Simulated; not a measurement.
Theory: DFT PBE, scalar-relativistic, plane waves, PAW. All cells share a 420 eV cutoff and Γ-centred k meshes spaced at most about 0.3 Å⁻¹ (about 0.25 or finer for metals, 2π included). No spin polarisation.

All energies are static (0 K, no zero-point motion).

Question: Which of these relaxed structures of Mg₃B is the lowest in energy?
1.

```xyz
4
Lattice="3.0127 0.0000 0.0000 0.0000 3.0127 0.0000 0.0000 0.0000 9.2692" Properties=species:S:1:pos:R:3 pbc="T T T"
Mg    1.5064    1.5064    6.9086
Mg    1.5064    1.5064    2.3606
Mg    0.0000    0.0000    0.0000
B     1.5064    1.5064    4.6346
```

2.

```xyz
4
Lattice="0.0000 3.2235 3.2235 3.2235 0.0000 3.2235 3.2235 3.2235 0.0000" Properties=species:S:1:pos:R:3 pbc="T T T"
Mg    3.2235    3.2235    3.2235
Mg    1.6118    1.6118    1.6118
Mg    4.8353    4.8353    4.8353
B     0.0000    0.0000    0.0000
```

Answer: 2. The other, cell 1, lies 275 meV/atom higher. Forms: cell 2 BiF3 (D0_3) type, Fm-3m; cell 1 P4/mmm. Counting Mg atoms around B (those within 1.25 times the shortest such distance or 1.15 times the sum of covalent radii, 1.27 where that leaves under three; a plus sign parts nearer from farther groups; the shortest distance is added where it exceeds 1.18 times the sum of covalent radii): cell 2 has B 8+6 from 2.8 Å; cell 1 has B 2. Both come from invented guesses. The lowest form computed isn't among them: it has the Cu3Au (L1_2) type, space group Pm-3m (No. 221), 16.5 Å³/atom and lies 78 meV/atom below the best shown. Even the lowest of the cells shown lies +0.64 eV/atom against the elements.

Cells relaxed within their symmetry can be saddle points. Some types were kept out of the candidates beforehand, so the set may lack a known form.
